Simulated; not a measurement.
LiGaCl₄: from a guess to a relaxed structure

All numbers below come from DFT PBE, scalar-relativistic, plane waves, PAW. Cutoff 420 eV, Gaussian smearing, Γ-centred meshes. Cell and atoms relax first on a coarse mesh and then on a converged one. In between, the cell is made exact in the group found at 0.06 Å. The steps can't lower the symmetry of their start. No spin polarisation.

The cell of LiGaCl₄ is invented: 4-connected net, bridging atoms on its edges (Pm-3m, No. 221). Lengths were set from tabulated atomic sizes, so they are only a guess.

```
CELL_PARAMETERS angstrom
7.61570 0.00000 0.00000
0.00000 7.61570 0.00000
0.00000 0.00000 7.61570
ATOMIC_POSITIONS crystal
Li 0.00000 0.50000 0.00000
Li 0.00000 0.00000 0.50000
Li 0.50000 0.00000 0.00000
Ga 0.50000 0.00000 0.50000
Ga 0.50000 0.50000 0.00000
Ga 0.00000 0.50000 0.50000
Cl 0.74989 0.50000 0.00000
Cl 0.25011 0.50000 0.00000
Cl 0.00000 0.50000 0.74989
Cl 0.00000 0.50000 0.25011
Cl 0.74989 0.00000 0.50000
Cl 0.25011 0.00000 0.50000
Cl 0.00000 0.74989 0.50000
Cl 0.00000 0.25011 0.50000
Cl 0.50000 0.00000 0.74989
Cl 0.50000 0.00000 0.25011
Cl 0.50000 0.74989 0.00000
Cl 0.50000 0.25011 0.00000
```

Energies over the elements count from the elements' standard structures at the same level (Cl₂ as a molecule), with no fitted energy shifts.

**Question.** Which structure results?

**Answer.** The symmetry stays Pm-3m (No. 221). The volume per atom grows by 93.2 %, from 24.5 to 47.4 Å³. The shortest distance goes from 1.90 Å (Ga–Cl) to 2.26 Å (Ga–Cl). The energy falls by about 1.5 eV/atom (the start's value is from the coarse mesh). Conventional cell: a = 9.485 Å. Li has 4 Cl at 2.48 Å; around Ga lie 4 Cl at 2.26 Å; around Cl lie 1 Ga at 2.26 Å and 1 Li at 2.48 Å.

```xyz
18
Lattice="9.4854 0.0000 0.0000 0.0000 9.4854 0.0000 0.0000 0.0000 9.4854" Properties=species:S:1:pos:R:3 pbc="T T T"
Li    0.0000    4.7427    0.0000
Li    0.0000    0.0000    4.7427
Li    4.7427    0.0000    0.0000
Ga    4.7427    0.0000    4.7427
Ga    4.7427    4.7427    0.0000
Ga    0.0000    4.7427    4.7427
Cl    7.0019    4.7427    0.0000
Cl    2.4836    4.7427    0.0000
Cl    0.0000    4.7427    7.0019
Cl    0.0000    4.7427    2.4836
Cl    7.0019    0.0000    4.7427
Cl    2.4836    0.0000    4.7427
Cl    0.0000    7.0019    4.7427
Cl    0.0000    2.4836    4.7427
Cl    4.7427    0.0000    7.0019
Cl    4.7427    0.0000    2.4836
Cl    4.7427    7.0019    0.0000
Cl    4.7427    2.4836    0.0000
```

**Question.** Give its energy and gap.

**Answer.** The energy over the elements is −1.085 eV/atom and the gap on the 4×4×4 mesh of the 18-atom cell is 2.29 eV.

Whether it is stable depends on the other phases of the system, which aren't compared here.

The last run used Gaussian smearing of 0.02 eV. Kohn–Sham gaps at this level usually fall short of measured ones. A structure relaxed within its symmetry needn't be a true minimum. In all, the 3 runs took 6.7 min on 1 thread of Arm Neoverse V1, on a shared host.
